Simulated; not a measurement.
Level of theory: DFT PBE, scalar-relativistic, plane waves, PAW. Cutoff 420 eV, Γ-centred meshes of about 0.25 Å⁻¹ or finer for metals and 0.3 Å⁻¹ for insulators (2π included), Gaussian smearing. No spin polarisation.

These are static total energies at zero pressure.

Two relaxed structures of Zr7Ge:

A.

```cif
data_structure
_symmetry_space_group_name_H-M 'Fm-3m'
_symmetry_Int_Tables_number 225
_cell_length_a 8.8765
_cell_length_b 8.8765
_cell_length_c 8.8765
_cell_angle_alpha 90.000
_cell_angle_beta 90.000
_cell_angle_gamma 90.000
_cell_volume 699.41
loop_
_atom_site_label
_atom_site_type_symbol
_atom_site_symmetry_multiplicity
_atom_site_Wyckoff_symbol
_atom_site_fract_x
_atom_site_fract_y
_atom_site_fract_z
_atom_site_occupancy
Zr1 Zr 24 d 0.00000 0.25000 0.75000 1
Zr2 Zr 4 b 0.50000 0.00000 0.00000 1
Ge1 Ge 4 a 0.00000 0.00000 0.00000 1
```

B.

```cif
data_structure
_symmetry_space_group_name_H-M 'P4/mmm'
_symmetry_Int_Tables_number 123
_cell_length_a 3.5900
_cell_length_b 3.5900
_cell_length_c 13.5732
_cell_angle_alpha 90.000
_cell_angle_beta 90.000
_cell_angle_gamma 90.000
_cell_volume 174.94
loop_
_atom_site_label
_atom_site_type_symbol
_atom_site_symmetry_multiplicity
_atom_site_Wyckoff_symbol
_atom_site_fract_x
_atom_site_fract_y
_atom_site_fract_z
_atom_site_occupancy
Zr1 Zr 2 h 0.50000 0.50000 0.89516 1
Zr2 Zr 2 g 0.00000 0.00000 0.76262 1
Zr3 Zr 2 h 0.50000 0.50000 0.37200 1
Zr4 Zr 1 b 0.00000 0.00000 0.50000 1
Ge1 Ge 1 a 0.00000 0.00000 0.00000 1
```

Question: Which is lower in energy, and by how much?

Answer: B is lower, by 21 meV/atom. A has Zr and Ge ordered on fcc sites, space group Fm-3m (No. 225), 21.9 Å³/atom and no gap on its mesh; B has space group P4/mmm (No. 123), 21.9 Å³/atom and no gap. Counting Zr atoms around Ge (those within 1.25 times the shortest such distance or 1.15 times the sum of covalent radii, 1.27 where that leaves under three; a plus sign parts nearer from farther groups), A has Ge 12 and B has Ge 8+2. Both come from trial cells of a structure search, whose lowest cell (P2/m, 22.0 Å³/atom) lies 20 meV/atom below the lower of the two.

The k mesh leaves some 4 meV/atom of noise in the energy of each metallic cell. Trial moments fell under 0.15 μB along the way in Fm-3m and P4/mmm; another start might hold them. B has imaginary phonons (to 82i cm⁻¹), so it is a saddle point at this level. A kick in its own cell came back all the same. With atoms moved at random, A came back. Some types were kept out of the candidates beforehand, so the set may lack a known form.

Wall time of the runs, where recorded: PBE single point (2 runs, 8 atoms), 26 to 68 s each on one thread; PBE cell relaxation (3 runs, 8 to 16 atoms), 24 s to 5.6 min each on 1 to 4 threads; PBE phonon run, 27 min on 3 threads. They ran on Arm Neoverse V1. Launch command of the longest: `dft run input.yaml --threads 3 --pin off --max-ram 7680MiB --backend cpu --events-out ev --progress --plain --runs-dir out`. Each time covers all that its run computed. The hosts were shared with other jobs. The program was a development build.
